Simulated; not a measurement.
Theory: DFT PBE, scalar-relativistic, plane waves, PAW. Cutoff 420 eV, Γ-centred meshes of about 0.25 Å⁻¹ or finer for metals and 0.3 Å⁻¹ for insulators (2π included), Gaussian smearing. No spin polarisation.

These are static total energies at zero pressure.

Two relaxed structures of Si3Bi2TeSe2:

A.

```yaml
crystal:
  lattice:
    - [4.09179, 0.00000, 0.00000]
    - [-2.04590, 3.54360, 0.00000]
    - [0.00000, 0.00000, 14.52477]
  atoms:
    - { symbol: Si, position: [0.66667, 0.33333, 0.56214] }
    - { symbol: Si, position: [0.00000, 0.00000, 0.50000] }
    - { symbol: Si, position: [0.33333, 0.66667, 0.43786] }
    - { symbol: Bi, position: [0.33333, 0.66667, 0.15285] }
    - { symbol: Bi, position: [0.66667, 0.33333, 0.84715] }
    - { symbol: Te, position: [0.00000, 0.00000, 0.00000] }
    - { symbol: Se, position: [0.66667, 0.33333, 0.26677] }
    - { symbol: Se, position: [0.33333, 0.66667, 0.73323] }
```

B.

```yaml
crystal:
  lattice:
    - [4.04009, 0.00000, 0.00000]
    - [-2.02004, 3.49882, 0.00000]
    - [0.00000, 0.00000, 14.91041]
  atoms:
    - { symbol: Si, position: [0.00000, 0.00000, 0.30287] }
    - { symbol: Si, position: [0.66667, 0.33333, 0.51202] }
    - { symbol: Si, position: [0.33333, 0.66667, 0.75057] }
    - { symbol: Bi, position: [0.33333, 0.66667, 0.03674] }
    - { symbol: Bi, position: [0.66667, 0.33333, 0.16732] }
    - { symbol: Te, position: [0.00000, 0.00000, 0.60911] }
    - { symbol: Se, position: [0.33333, 0.66667, 0.38207] }
    - { symbol: Se, position: [0.66667, 0.33333, 0.82930] }
```

Problem. Which would you expect to be lower, and how large is the difference?

Solution. They are level within the accuracy (5 meV/atom apart, with A the lower in these runs). A has space group P-3m1 (No. 164), 26.3 Å³/atom and no gap on its mesh; B has space group P3m1 (No. 156), 26.3 Å³/atom and no gap. The shortest distance is 2.53 Å (Si–Si) in A and 2.61 Å (Si–Se) in B. A holds Si–Si nets (shortest 2.53 Å); in B the shortest Si–Si distance is 3.89 Å. Even the lower one lies +0.12 eV/atom against the reference forms of the elements (uncorrected), so neither is stable at this level. In A, Si on a site of symmetry 3m is surrounded by 3 Si at 2.53 Å, 3 Si at 2.97 Å and 3 Se at 3.43 Å; around Bi lie 3 Se at 2.88 Å and 3 Te at 3.24 Å; Te is surrounded by 6 Bi at 3.24 Å; around Se lie 3 Bi at 2.88 Å and 3 Si at 3.43 Å; 1 more site not described. In B, Si on its first site is surrounded by 3 Se at 2.61 Å and 3 Bi at 3.09 Å; Bi on its first site has 3 Bi at 3.04 Å; around Te lie 3 Si at 2.75 Å and 3 Si at 3.14 Å; Se on its first site is surrounded by 3 Si at 2.61 Å and 3 Si at 3.03 Å; 4 more sites not described. Both come from trial cells of a structure search, whose lowest cell (Cm, 25.3 Å³/atom) lies 70 meV/atom below the lower of the two.

For metals, differences of a few meV/atom aren't resolved. No dispersion correction is applied, so the spacing and binding between layers, chains or molecules are poorly described (P-3m1, P3m1), and this can change margins and order among such cells. These runs have no spin–orbit coupling, which can matter for Bi and Te. The zero gap of P3m1 may come from the functional, which often closes small gaps, or the cell may be a true semimetal. With atoms moved at random, A (by 70 meV/atom) fell into a lower structure and B came back. Some structure types and database cells were kept out of the candidates from the start, so a known form may be missing.

Run times: 3 of the runs behind this (PBE cell relaxation; inputs of 8 atoms) needed 1.8 to 4.8 min of wall time each, on one thread of Intel Xeon Gold 6455B (Sapphire Rapids). Launch command: `dft run input.yaml --threads 1 --pin off --max-ram 2560MiB --backend cpu --events-out ev --progress --plain --runs-dir out`. The hosts were shared, and the program was a development build.
